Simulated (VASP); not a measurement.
# BN: G0W0 on PBE, by vacuum

BN, sheet, 2 atoms in the cell. PBE, GW; PAW potentials B_GW, N_GW (PBE set).

| Vacuum (Å) | Quasiparticle gap on the mesh (eV) | Gap of the starting point on the mesh (eV) | Quasiparticle gap at the zone centre (eV) | Starting gap at the zone centre (eV) | Correction of the gap between the band edges on the mesh (eV) | Time (s) |
|---|---|---|---|---|---|---|
| 6 | 5.23 | 4.11 | 6.65 | 5.45 | 1.12 | 15 |
| 9 | 5.77 | 4.49 | 7.18 | 5.83 | 1.28 | 27 |
| 12 | 6.12 | 4.64 | 7.55 | 5.98 | 1.48 | 36 |
| 15 | 6.33 | 4.68 | 7.78 | 6.02 | 1.66 | 59 |

Limits: the sum over empty states is short: their number is 0.6 times that of the plane waves under the response cutoff; the gaps are those between levels on the mesh, so a band edge that lies off it isn't seen; the Coulomb term isn't truncated, so periodic images screen the sheet at any of these heights, and a lone sheet's gap is wider.

## Input of the first row

INCAR.step1:
```
SYSTEM = BN
PREC = Accurate ; ENCUT = 500
ISMEAR = 0 ; SIGMA = 0.05
LASPH = .TRUE. ; LREAL = .FALSE.
GGA = PE ; ALGO = Normal
EDIFF = 1E-8 ; NELM = 150
LWAVE = .TRUE. ; LCHARG = .FALSE.
KPAR = 4
```

INCAR.step2, as INCAR.step1 but for:
```
- ALGO = Normal
- NELM = 150
+ ALGO = Exact
+ NELM = 1
+ ISTART = 1
+ NBANDS = 32
+ LOPTICS = .TRUE.
```

INCAR.step3:
```
SYSTEM = BN
PREC = Accurate ; ENCUT = 500
ISMEAR = 0 ; SIGMA = 0.05
LASPH = .TRUE. ; LREAL = .FALSE.
GGA = PE ; ALGO = EVGW0
NBANDS = 32 ; NBANDSGW = 8
ENCUTGW = 80 ; NOMEGA = 48
PRECFOCK = Fast ; ISTART = 1
LWAVE = .FALSE. ; LCHARG = .FALSE.
NELMGW = 1 ; KPAR = 4
```

KPOINTS:
```
k-points
0
Gamma
  6 6 1
```

POSCAR:
```
BN
1.0
    2.5022435663      0.0000000000      0.0000000000
    3.7533653496      2.1670064949      0.0000000000
    0.0000000000      0.0000000000      6.0024561722
B N
1 1
Direct
    0.0000000000      0.0000000000      0.5002045973
    1.0000000000      0.6666666667      0.4997954027
```

Commands (each step's output is kept before the next begins):
```
cat potpaw_PBE.64/B_GW/POTCAR potpaw_PBE.64/N_GW/POTCAR > POTCAR
cp INCAR.step1 INCAR
mpirun -np 4 vasp_std > vasp.out
cp INCAR.step2 INCAR
mpirun -np 4 vasp_std > vasp.out
cp INCAR.step3 INCAR
mpirun -np 4 vasp_std > vasp.out
```

VASP 6.6.1 took 15 s on 4 cores (Intel Xeon Platinum 8488C (Sapphire Rapids)), a shared host.
